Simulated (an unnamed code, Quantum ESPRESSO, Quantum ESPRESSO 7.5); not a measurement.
## silicene, 1 layer: capacitance across a vacuum gap

Wanted: the capacitance of silicene, 1 layer by the effective screening medium.

Method: plane-wave DFT, PBE, GBRV ultrasoft pseudopotentials (geometry by the unnamed code with PAW datasets; geometry under PBE), in Quantum ESPRESSO 7.5.

**1. Starting point**

The cell holds 2 atoms: 2 Si. Its edges and angles: a = 3.870 Å, b = 3.870 Å, c = 16.450 Å, α = 90.0°, β = 90.0°, γ = 120.0°. It derives from Si. Vacuum lies along c.

**2. Geometry from the unnamed code**

A relaxation in the unnamed code fixes the structure of this slab for the runs on it.

The input, input.yaml:

```yaml
crystal:
  lattice:
    - [3.87, 0.0, 0.0]
    - [-1.935, 3.3515183126, 0.0]
    - [0.0, 0.0, 16.45]
  atoms:
    - { symbol: Si, position: [0.6666666667, 0.3333333333, 0.4863221884] }
    - { symbol: Si, position: [0.3333333333, 0.6666666667, 0.5136778116] }
kpoints:
  mp_grid: { grid: [12, 12, 1] }
hamiltonian:
  xc: pbe
scf:
  occupations: { method: fermi_dirac, width: 0.05 }
  convergence: { dr2_threshold: 1.0e-08 }
efield:
  axis: 3
  dipole_correction: true
  ramp_position: 0.97
  ramp_width: 0.04
relax:
  f_tol: 0.01
  cell: { fix: [c, alpha, beta] }
output:
  write_potential: true
  write_density: true
  volumetric_format: npy
```

The run is started by

```console
$ dft run input.yaml --threads 4 --pin off --max-ram 8192MiB --backend cpu --events-out ev --progress --plain --runs-dir out
```

Numbers of over 12 decimals in the logs are rounded to 6 here.

Output:

```text
Warning: relax.cell: scf.convergence.dr2_threshold = 1e-8 eV is looser than the 2e-10 eV advised for a relaxation that steers and ends on the stress (1e-10 eV for each atom of the cell: 2). What an SCF threshold leaves in a stress goes as its square root, and in the free energy as the threshold itself, and one threshold admits the most on a small cell: [figures from the program's tests cut] Set scf.convergence.dr2_threshold to 2e-10 eV or tighter. The threshold is an SCF's pass mark: one that does not reach it within its budget of iterations ends unconverged, or closes short of it on a stop that the run arms, and scf.convergence.dr2_threshold's page says what that costs each kind of run
Engine: dft, aarch64-unknown-linux-gnu
Pseudopotentials: kind: paw
Pseudopotential: Si, paw, valence charge 4, recommended cutoff 420 eV (normal), Si.paw
Functional definition: PBE
  parameter kappa = 0.804
  parameter beta = 0.066725
  exchange = pbe_x(kappa = kappa, mu = beta*pi^2/3)
  correlation = pbe_c(beta = beta)
Crystal: 2 atoms, lattice volume = 213.363 Å³
Basis set: ecut = 420 eV, 4243 PW (Γ), exchange–correlation on 54×54×240 points (8 copies of the dense FFT grid, shifted against one another)
Bands: 8, of which v1, the nominal top of the filled ones, is band 4 counted from 1 (3 counted from 0)
Symmetry: 6 space group operations
k-points: 19 of 144 (time reversal used)
Non-local potential: Si, projectors of the file, l = 0: 2, l = 1: 2, l = 2: 2
PAW form: soft (Blöchl's): semilocal exchange-correlation on the pseudo side does not see the compensation charge
PAW one-centre angular grid: Si, 110 points (default); XC on 64 Gauss nodes
Initial density: superposition of atomic densities (neutral atoms: chi_scale 0, normalization atom), corrected by the library's trained network
Initial wavefunctions: pseudopotential atomic-orbital guess
Functional: x = pbe(κ = 0.804, μ = 0.219515), c = pbe(β = 0.066725)
SCF iter   1: F=—  HF=-1270.335312 eV  |F-HF|=—  |Δ(HF+E_count)|=         —  Δρ=7.54e-4  dr2=1.74e-3  ethr=1.77e-3  p=-0.000 e·Å  D=-2.13e-4 V/Å  ΔV_dip=0.00 eV  dr2_dipole=1.29e-7  V_vac-E_F(+/−)=4.67/4.67 eV  ⟨swp⟩=8.0  Hψ=1631  notcnv=0
efield: sawtooth ramp at fractional position 0.9700 (set: `efield.ramp_position`, or a place that a band, a saddle search or an elastic batch's reference lends), width 0.0400; the density the first Hamiltonian is built on has a dipole p = -0.000 e·Å; the dipole correction subtracts the counter field D = -2.13e-4 V/Å, which shifts the + side's vacuum level by +0.00 eV against the − side's; the planar-averaged density in the ramp window peaks in size at 2.2e-5 e/Å³
preconditioner: auto → LDOS  [metal: Δε(μ)=0.000 eV  Ē_g=8.392 eV  σ=0.050 eV  W_gap=0.00  n_scr=8 (ndim 8)  ℏωp=7.2 eV  f_vac=0.688  D(μ)=0.28/eV (n_scr^D=2)  β→1.0]
SCF iter   2: F=—  HF=-1270.340311 eV  |F-HF|=—  |Δ(HF+E_count)|=   5.00e-3  Δρ=1.26e-4  dr2=3.24e-5  ethr=2.18e-5  p=0.000 e·Å  D=8.76e-5 V/Å  ΔV_dip=-0.00 eV  dr2_dipole=1.70e-7  V_vac-E_F(+/−)=4.59/4.60 eV  ⟨swp⟩=2.9  Hψ=462  notcnv=0
SCF iter   3: F=—  HF=-1270.340334 eV  |F-HF|=—  |Δ(HF+E_count)|=   2.34e-5  Δρ=2.31e-5  dr2=3.49e-6  ethr=4.06e-7  p=-0.000 e·Å  D=-1.30e-4 V/Å  ΔV_dip=0.00 eV  dr2_dipole=3.64e-7  V_vac-E_F(+/−)=4.60/4.60 eV  ⟨swp⟩=2.3  Hψ=225  notcnv=0
SCF iter   4: F=—  HF=-1270.340339 eV  |F-HF|=—  |Δ(HF+E_count)|=   4.68e-6  Δρ=1.50e-5  dr2=2.65e-6  ethr=4.36e-8  p=0.000 e·Å  D=1.54e-4 V/Å  ΔV_dip=-0.00 eV  dr2_dipole=5.08e-7  V_vac-E_F(+/−)=4.60/4.60 eV  ⟨swp⟩=2.7  Hψ=226  notcnv=0
SCF iter   5: F=—  HF=-1270.340338 eV  |F-HF|=—  |Δ(HF+E_count)|=   3.47e-7  Δρ=5.12e-6  dr2=1.51e-7  ethr=3.32e-8  p=0.000 e·Å  D=2.96e-5 V/Å  ΔV_dip=-0.00 eV  dr2_dipole=1.97e-8  V_vac-E_F(+/−)=4.60/4.60 eV  ⟨swp⟩=1.6  Hψ=175  notcnv=0
SCF iter   6: F=-1270.340339 eV  HF=-1270.340339 eV  |F-HF|=2.44e-9  |Δ(HF+E_count)|=   2.83e-8  Δρ=1.35e-6  dr2=9.23e-9  ethr=1.25e-10  p=0.000 e·Å  D=8.05e-6 V/Å  ΔV_dip=-0.00 eV  dr2_dipole=1.23e-9  V_vac-E_F(+/−)=4.60/4.60 eV  ⟨swp⟩=8.0  Hψ=928  notcnv=0
SCF 1 converged in 6 iterations: F = -1270.340339 eV  dr2 = 9.23e-9
  greatest PAW one-centre occupation: 0.650 electrons in one spin orbital (limit 2), on the Si atom at site 1 (counted from 0), in its partial waves of l = 0
relax step   1: F+E_penalty+E_count = -1270.34033853 eV  Δ(F+E_penalty+E_count) = +0.000e0 eV  max|allowed force component| = 1.668e-3 eV/Å  Δτ_max = 0.0000 Å  P = -0.015 GPa  Ω = 213.363 Å³  fix = [c, alpha, beta]  reactions: c +0.001 GPa  (6 SCF iters, accepted)
Initial density: handed on by an earlier stage of this run
Initial wavefunctions: pseudopotential atomic-orbital guess (no wavefunctions were taken with the density)
iter 1 solved again at ethr=1.02e-6 eV; its pass at ethr=3.10e-3 eV (dr2=8.19e-5 eV) is discarded
SCF iter   1: F=—  HF=-1270.340331 eV  |F-HF|=—  |Δ(HF+E_count)|=         —  Δρ=1.58e-6  dr2=1.03e-8  ethr=1.02e-6  p=0.000 e·Å  D=8.05e-6 V/Å  ΔV_dip=-0.00 eV  dr2_dipole=1.20e-9  V_vac-E_F(+/−)=4.60/4.60 eV  ⟨swp⟩=3.7  Hψ=2126  notcnv=0
efield: sawtooth ramp at fractional position 0.9700 (set: `efield.ramp_position`, or a place that a band, a saddle search or an elastic batch's reference lends), width 0.0400; the density the first Hamiltonian is built on has a dipole p = 0.000 e·Å; the dipole correction subtracts the counter field D = 8.05e-6 V/Å, which shifts the + side's vacuum level by -0.00 eV against the − side's; the planar-averaged density in the ramp window peaks in size at 9.4e-9 e/Å³
eigensolver tolerance schedule: the retry pair's looser diagonalisation over-reported the residual by 7931.33 of it (diagonalisation noise at an unbounded share of the residual, at the tolerance the schedule requests for it); recorded, not acted on — ethr = c·dr2/N_el stays at c = 1.0e-1
preconditioner: auto → LDOS  [insulator: Δε(μ)=0.555 eV  Ē_g=8.404 eV  σ=0.050 eV  W_gap=0.50  n_scr=8 (ndim 8)  ℏωp=7.2 eV  f_vac=0.670  D(μ)=0.28/eV (n_scr^D=2)  ε∞_Penn≈1.7  β→1.0]
SCF iter   2: F=—  HF=-1270.340339 eV  |F-HF|=—  |Δ(HF+E_count)|=   7.63e-6  Δρ=1.36e-6  dr2=1.74e-8  ethr=1.29e-10  p=-0.000 e·Å  D=-1.20e-5 V/Å  ΔV_dip=0.00 eV  dr2_dipole=3.09e-9  V_vac-E_F(+/−)=4.60/4.60 eV  ⟨swp⟩=3.4  Hψ=311  notcnv=0
SCF iter   3: F=-1270.340339 eV  HF=-1270.340339 eV  |F-HF|=6.22e-10  |Δ(HF+E_count)|=  2.34e-10  Δρ=4.15e-7  dr2=1.02e-9  ethr=1.25e-10  p=0.000 e·Å  D=2.67e-6 V/Å  ΔV_dip=-0.00 eV  dr2_dipole=1.56e-10  V_vac-E_F(+/−)=4.60/4.60 eV  ⟨swp⟩=9.5  Hψ=1223  notcnv=0
SCF 2 converged in 3 iterations: F = -1270.340339 eV  dr2 = 1.02e-9
relax step   2: F+E_penalty+E_count = -1270.34033853 eV  Δ(F+E_penalty+E_count) = -5.283e-9 eV  max|allowed force component| = 1.672e-3 eV/Å  Δτ_max = 0.0000 Å  P = -0.015 GPa  Ω = 213.363 Å³  fix = [c, alpha, beta]  reactions: c +0.001 GPa  stress off target by 2.25e-2 GPa on what of the cell is left free  SCF on the basis re-selected at this cell (its energy is not comparable with the rows above)  (3 SCF iters)
basis re-selected at this cell: Δ(F+E_penalty+E_count) = -5.283e-9 eV, ΔP = -0.000 GPa vs the last step (what re-selecting the basis moved, of the pressure what is left beyond the Pulay correction that the steps carried, after the strain that the cell walked since its last selection, with what the two solves' SCF thresholds leave and, on support functions, any second-order correction that the steps lacked; it is no m [...]
SCF converged after 3 iterations
Free energy (F): -1270.340339 eV
Harris-Foulkes:  -1270.340339 eV  (|F-HF|=6.22e-10)
Internal energy: -1270.338408 eV  (E = F + TS)
E sigma→0 (E₀):  -1270.339373 eV
Entropy (-TS):   -0.001930 eV (-0.965 meV/atom)
Fermi energy:    -2.512232 eV
Dipole field:    D = -0.000014 V/Å  (p = -0.000016 e·Å, saw-weighted, corrected)
Work function:   Φ+ = 4.5986 eV   Φ− = 4.5984 eV
Levels:          The Fermi level and band energies are counted from a zero that moves with the ramp; work functions are not
--- Per-component energies (eV) ---
  E_band       = -59.643831
  E_kinetic    = 77.629032
  E_local      = -962.039780  (includes V_loc(G=0)·N_el)
  E_nonlocal   = 52.280364
  E_hartree    = 433.994898
  E_xc         = -108.462753
  E_vxc        = -90.789671  (∫ρ·V_xc dr)
  E_paw        = -1025.327795  (= ΣΔE_a)
  E_vpaw       = -4.713399  (= ΣTr[D̂ρ^β])
  E_aug_tail   = 0.000013  (compensation charges beyond the density's cutoff)
  E_efield     = 0.000000  (sawtooth field / dipole correction)
  E_vefield    = 0.000018  (∫n·V_field dr)
  E_ewald      = 261.587614
  E_smearing   = -0.001930  (= −TS)
  E_closure    = 0.000000  (closes the sum)
  Σ components = -1270.340339   (vs F -1270.340339, Δ=0.00e0)
--- Forces (eV/Å), atoms counted from 1 ---
  atom   1  Si     0.00000000    -0.00000000    -0.00166233
  atom   2  Si     0.00000000     0.00000000     0.00168207
  max |Σ_I F_I| component: 1.97e-5 eV/Å
--- Stress (GPa, compression-positive) ---
       -0.022455       0.000000      -0.000000
        0.000000      -0.022455       0.000000
       -0.000000       0.000000       0.000521
  P = ⅓ Tr σ = -0.0148 GPa (-0.148 kbar)
--- Band table (eV; the first three rows and the last of 19) ---
  k-point 0: bands = ["-13.5967", "-5.6709", "-3.7810", "-3.7810", "-0.6657", "0.0695", "0.4546", "0.4546"]
  k-point 1: bands = ["-13.5159", "-5.6163", "-4.3867", "-3.9242", "-0.2597", "0.1236", "0.5321", "0.7537"]
  k-point 2: bands = ["-13.2751", "-5.8229", "-5.1623", "-4.2532", "-0.4173", "0.2458", "1.5445", "1.5730"]
  k-point 18: bands = ["-10.3513", "-10.3513", "-6.9815", "-2.5122", "-2.5122", "1.5006", "3.1295", "3.5688"]
--- Relaxed structure (1 steps of the walk, 1 accepted, 1 SCFs on fresh bases) ---
  F+E_penalty+E_count = -1270.34033853 eV   max|allowed force component| = 1.672e-3 eV/Å   (the final SCF, on the basis selected at the relaxed cell)
  cell:  # Å, volume = 213.3627 Å³
    - [3.870000, 0.0, 0.0]
    - [-1.935000, 3.351518, 0.0]
    - [0.0, 0.0, 16.45]
  atoms:
    - { symbol: Si, position: [0.666667, 0.333333, 0.4863221884] }
    - { symbol: Si, position: [0.333333, 0.666667, 0.513678] }
```

Run time: 1.9 s. Hardware: 4 threads of Arm Neoverse V2, shared host; peak memory 0.41 GiB; 6.7 s of CPU time.

Little changed from the start: no atom moved by 0.005 Å and no cell edge by 0.1 %.

Read from the output:

```
free energy                     : -1270.3403 eV
energy at zero smearing         : -1270.3394 eV
smearing term TS                : 0.001930 eV
Fermi energy                    : -2.512 eV
gap by band count               : 1.01e-5 eV
symmetry operations             : 6
work function of the upper face : 4.599 eV
work function of the lower face : 4.598 eV
dipole along the normal         : -1.60e-5 e·Å
```

(Continued in part 2 of 5.)

[Logs are printed without paths, hosts, clocks, repeated set-up lines and the standing remarks that a program may print on its own settings, such as how far it seeks lower states.]

[Hosts, paths, dates, database ids (printed as entryN), source tags and the programs' standing remarks are cut or masked in the printed files.]

[Maps of the electrostatic potential energy from the unnamed code leave out the sawtooth potential of an applied field or a dipole correction, so their vacuum need not be flat; planar profiles and work functions include it.]
